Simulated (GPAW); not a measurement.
Crystal: ZrB.

```
Zr B
1.0
     3.30629    0.00000    0.00000
     0.00000    3.35484    0.00000
     0.00000    0.00000    2.94334
Zr B
1 1
Direct
  0.00000 0.50000 0.14302
  0.50000 0.00000 0.76847
```

The cell was built by a generator and needn't be a form met in nature.

Base run:

* Program: GPAW 26.7.0
* Functional: LDA
* Potentials or basis: the program's PAW data sets (release 1.2.1) made for this functional
* Cutoff: 800 eV
* Basis: pw
* k mesh: 7 × 7 × 8
* Occupations: fermi-dirac, width 0.05 eV
* Spin: no spin polarisation

Its results: pressure -22.6 GPa; largest force 0.103 eV/Å.

Question: The run is repeated on the same cell with these changes: functional from LDA to RPBE. What comes out?

Answer: Pressure -14.2 GPa; largest force 0.216 eV/Å.

RPBE binds less tightly than LDA, so the same cell stands under more pressure.

Wall-clock times with 2 atoms in the input: LDA band structure, 75 s; RPBE band structure, 77 s. They ran on one thread of Arm Neoverse V1. This isn't a like-for-like benchmark. The hosts were shared with other jobs, which can slow a run.
